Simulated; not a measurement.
Recipe of this trial structure of Si: random cell by space group and Wyckoff sites (Pmmn, No. 59). Its size is a rough estimate.

```cif
data_structure
_symmetry_space_group_name_H-M 'P 1'
_symmetry_Int_Tables_number 1
_cell_length_a 3.9065
_cell_length_b 5.1501
_cell_length_c 3.8189
_cell_angle_alpha 90.000
_cell_angle_beta 90.000
_cell_angle_gamma 90.000
_cell_volume 76.83
loop_
_atom_site_label
_atom_site_type_symbol
_atom_site_fract_x
_atom_site_fract_y
_atom_site_fract_z
_atom_site_occupancy
Si1 Si 0.50000 0.79743 0.52408 1
Si2 Si 0.00000 0.70257 0.47592 1
Si3 Si 0.00000 0.29743 0.47592 1
Si4 Si 0.50000 0.20257 0.52408 1
```

These are results of DFT PBE, scalar-relativistic, plane waves, PAW, not measurements. Cutoff 420 eV, Gaussian smearing, Γ-centred meshes. Cell and atoms relax first on a coarse mesh and then on a finer one. In between, the cell is made exact in the group found at 0.06 Å. In metals the finer mesh still leaves noise of several meV/atom or more. The steps can't lower the symmetry of their start. No spin polarisation.

A guess keeps its type if space group and coordination stay and the shape of the cell changes little (axis ratios within about 15 %, angles within 6°); the volume may change.

Q: Does this structure survive the relaxation?

A: It doesn't keep its type. The symmetry goes from Pmmn (No. 59) to Immm (No. 71), and the primitive cell from 4 to 2 atoms. The volume per atom shrinks by 8.4 %, from 19.2 to 17.6 Å³. The shortest distance goes from 2.02 Å (Si–Si) to 2.37 Å (Si–Si). Counting neighbours within 15 % of an atom's shortest distance, the start has Si 3 and the end Si 5. In detail, at the end Si is surrounded by 5 Si at 2.37–2.50 Å.

```xyz
2
Lattice="-1.6382 1.7367 3.0935 1.6382 -1.7367 3.0935 1.6382 1.7367 -3.0935" Properties=species:S:1:pos:R:3 pbc="T T T"
Si    1.6382    0.0000    1.9096
Si    0.0000    1.7367    1.1839
```

Energies count from the standard state of Si at the same level.

Q: At what energy does it end?

A: +0.28 eV/atom. So it is a metastable form at best.

The last run used a 24×24×24 mesh for its 2-atom cell and Gaussian smearing of 0.10 eV. A later test with randomly moved atoms came back to the same energy, though modes that don't fit the test's cell weren't probed.

Wall time of the runs, where recorded: PBE single point (4 atoms), 3.4 s; PBE cell relaxation (3 runs, 2 to 4 atoms), 16 s to 5.5 min each. They ran on one thread of Arm Neoverse N1. Launch command: `dft run input.yaml --threads 1 --pin off --max-ram 2560MiB --backend cpu --events-out ev --progress --plain --runs-dir out`. Each time covers all that its run computed. The hosts were shared, so the times are rough. The program was a development build.
